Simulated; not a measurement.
**Calculated ⁷³Ge nuclear quadrupole resonance for Ge2Pt under strain**

Cell: a structure deposited in the COD, relaxed with PBE at fixed cell and then changed (z stretched by 3 %, ions relaxed).

```
Ge Pt
1.0
     5.77900    0.00000    0.00000
     0.00000    6.19700    0.00000
     0.00000    0.00000    3.00142
Ge Pt
4 2
Direct
  0.16963 0.62698 0.00000
  0.83037 0.37302 0.00000
  0.33037 0.12698 0.50000
  0.66963 0.87302 0.50000
  0.00000 0.00000 0.00000
  0.50000 0.50000 0.50000
```

Atom numbers follow the list; atoms alike are taken as one site, whose name carries the number of the first.

The numbers come from a DFT calculation (PBE, plane waves and PAW, scalar-relativistic, 420 eV cutoff, Γ-centred 8×8×16 k-points, Fermi–Dirac smearing 0.05 eV).

⁷³Ge: I = 9/2, Q = -196.0 mb (year-2017 value). Static lattice, zero field.

Problem. At which frequencies do the ⁷³Ge NQR lines lie?

Solution. For I = 9/2 and η = 0 the lines are |C_Q|/24 times 1, 2, 3 and 4; η shifts the lowest up most. At large η the states mix, and weaker lines appear at sums of the main ones; lines under 5 % of the strongest are left out.

| site | atoms | V_zz (10²¹ V/m²) | C_Q (MHz) | η | line frequencies (MHz) |
| --- | --- | --- | --- | --- | --- |
| Ge | 1, 2, 3, 4 | 9.12 | -43.2 | 0.81 | 3.91, 4.72, 5.68, 6.80, 8.63 |

The run finds no gap above 0.1 eV (a metal, or nearly one), so the gradients can move by 10 % or more with the k-mesh. Without spin–orbit coupling the gradients at and beside Pt can be off by some per cent, at some sites by more.

Run time: the run behind this (6 atoms in its input) needed 53 s (wall time) on one thread of AMD EPYC 9R45 (Zen 5), with a peak memory of 1.4 GiB. Command: `dft run input.yaml --threads 1 --pin off --max-ram 3072MiB --backend cpu --events-out ev --progress --plain --runs-dir out`. The host was shared, so the time is rough. The program was a development build.
